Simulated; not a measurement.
Calculated Zr-91 nuclear quadrupole resonance for ZrO2

Cell: a refined structure from the COD whose atoms were relaxed with PBE, the cell held.

Space group P2_1/c (No. 14); a = 5.1420, b = 5.2087, c = 5.3099 Å, β = 99.17°.

```csv
site,Wyckoff,site symmetry,x,y,z
Zr,4e,1,0.2768,0.0423,0.2098
O5,4e,1,0.0719,0.3389,0.3392
O9,4e,1,0.4479,0.7581,0.4795
```

One atom of each set is listed.

Method: Kohn–Sham DFT, PBE, plane waves and PAW, with spin–orbit coupling, 420 eV cutoff, Γ-centred 6×6×6 k-points, Fermi–Dirac smearing 0.02 eV.

Zr-91: I = 5/2, Q = -176.0 mb (year-2017 value). Static lattice, zero field.

Task: The simulated lines lie at 3.67, 7.17 MHz. What are |C_Q|, η and |V_zz| at Zr?

Result: For I = 5/2 and η = 0 the lines are 3|C_Q|/20 and twice that; η pulls their ratio below 2. Here |C_Q| = 24.0 MHz, η = 0.13 and |V_zz| = 5.63 × 10²¹ V/m². The calculation gives V_zz positive; the lines don't show the sign. The site has 7 O at 2.05–2.25 Å.

At this cell the principal stresses reach 6 GPa in size with PBE, which can matter for small gradients.

The run took 2 min of wall time (7.9 min of CPU time) and 2.5 GiB at its peak, on 4 threads of Arm Neoverse V2 (aarch64; 8 cores open to the job, memory cap 8.0 GiB, no GPU), a shared host with a load of 0.7 a core.
